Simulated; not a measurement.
Method: DFT PBE, scalar-relativistic, plane waves, PAW. All cells share a 420 eV cutoff and Γ-centred k meshes spaced at most about 0.3 Å⁻¹ (about 0.25 or finer for metals, 2π included). No spin polarisation.

These are static total energies at zero pressure.

Two relaxed structures of MgZrH₄:

1.

```cif
data_structure
_symmetry_space_group_name_H-M 'Cmmm'
_symmetry_Int_Tables_number 65
_cell_length_a 5.7097
_cell_length_b 5.8162
_cell_length_c 3.4547
_cell_angle_alpha 90.000
_cell_angle_beta 90.000
_cell_angle_gamma 90.000
_cell_volume 114.73
loop_
_atom_site_label
_atom_site_type_symbol
_atom_site_symmetry_multiplicity
_atom_site_Wyckoff_symbol
_atom_site_fract_x
_atom_site_fract_y
_atom_site_fract_z
_atom_site_occupancy
Mg1 Mg 2 b 0.50000 0.00000 0.00000 1
Zr1 Zr 2 d 0.00000 0.00000 0.50000 1
H1 H 4 g 0.17461 0.00000 0.00000 1
H2 H 4 f 0.25000 0.75000 0.50000 1
```

2.

```cif
data_structure
_symmetry_space_group_name_H-M 'P4/mmm'
_symmetry_Int_Tables_number 123
_cell_length_a 3.2717
_cell_length_b 3.2717
_cell_length_c 5.7912
_cell_angle_alpha 90.000
_cell_angle_beta 90.000
_cell_angle_gamma 90.000
_cell_volume 61.99
loop_
_atom_site_label
_atom_site_type_symbol
_atom_site_symmetry_multiplicity
_atom_site_Wyckoff_symbol
_atom_site_fract_x
_atom_site_fract_y
_atom_site_fract_z
_atom_site_occupancy
Mg1 Mg 1 a 0.00000 0.00000 0.00000 1
Zr1 Zr 1 d 0.50000 0.50000 0.50000 1
H1 H 2 g 0.00000 0.00000 0.64476 1
H2 H 2 f 0.50000 0.00000 0.00000 1
```

Question: Which form is favoured at zero pressure, and by what margin per atom?

Answer: Cell 1 is lower, by 0.52 eV/atom. Cell 1 has space group Cmmm (No. 65), 9.6 Å³/atom and no gap on its mesh; cell 2 has space group P4/mmm (No. 123), 10.3 Å³/atom and no gap. Counting H atoms around Mg and Zr (those within 1.25 times the shortest such distance or 1.15 times the sum of covalent radii), cell 1 has Mg 2, Zr 8 and cell 2 has Mg 4, Zr 8. The denser one is the lower, and pressure would at first widen the difference. Both come from invented guesses. The lowest form computed isn't among them: it has space group P4/mmm (No. 123), 8.9 Å³/atom and lies 149 meV/atom below the best shown.

With hydrogen, zero-point motion can shift such differences by 10 meV/atom or more. Cells relaxed within their symmetry can be saddle points. Some structure types and database cells were kept out of the candidates from the start, so a known form may be missing.
